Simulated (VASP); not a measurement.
## KH (strained rocksalt): one r²SCAN single-point calculation in two programs

```
K H
1.0
     0.07808    2.82911    2.82911
     2.82911    0.07808    2.82911
     2.90720    2.90720    0.00000
K H
1 1
Direct
  0.00000 0.00000 0.00000
  0.50000 0.50000 0.50000
```

The two codes use different PAW datasets and cutoffs. VASP's cell holds 10 valence electrons and the unnamed code's 10. The unnamed code's stress includes a Pulay correction; VASP's doesn't.

Cutoffs: 520 eV in VASP, 500 eV in the unnamed code. k meshes: 8×8×8 and 8×8×8.

```
                              VASP  unnamed
gap between bands v and c  3.76 eV  3.76 eV
         least direct gap  3.87 eV  3.87 eV
                 pressure  0.0 GPa  0.0 GPa
```

Band v is the last that the valence electrons fill when counted band by band, and c is the next. Levels in eV from the top of v, the unnamed code:

```
point     v−1      v     c   c+1
    Γ  -12.81  -1.97  8.04  8.11
    X  -12.91  -0.49  5.77  5.86
    K  -12.89  -0.29  5.37  5.74
    L  -12.84  -0.13  3.76  7.58
    W  -12.93  -0.22  5.72  5.73
```

VASP:

```tsv
point	v−1	v	c	c+1
Γ	-12.88	-1.96	8.04	8.12
X	-12.98	-0.48	5.78	5.86
K	-12.96	-0.29	5.38	5.75
L	-12.91	-0.13	3.76	7.58
W	-13.00	-0.22	5.72	5.74
```

Run time: the r2SCAN single point behind this (2 atoms in its input) took 99 s of wall time on one MPI rank of Intel Xeon 6975P-C. The command was `mpirun -np 1 vasp_std`. The host was shared with other jobs, which can slow a run.
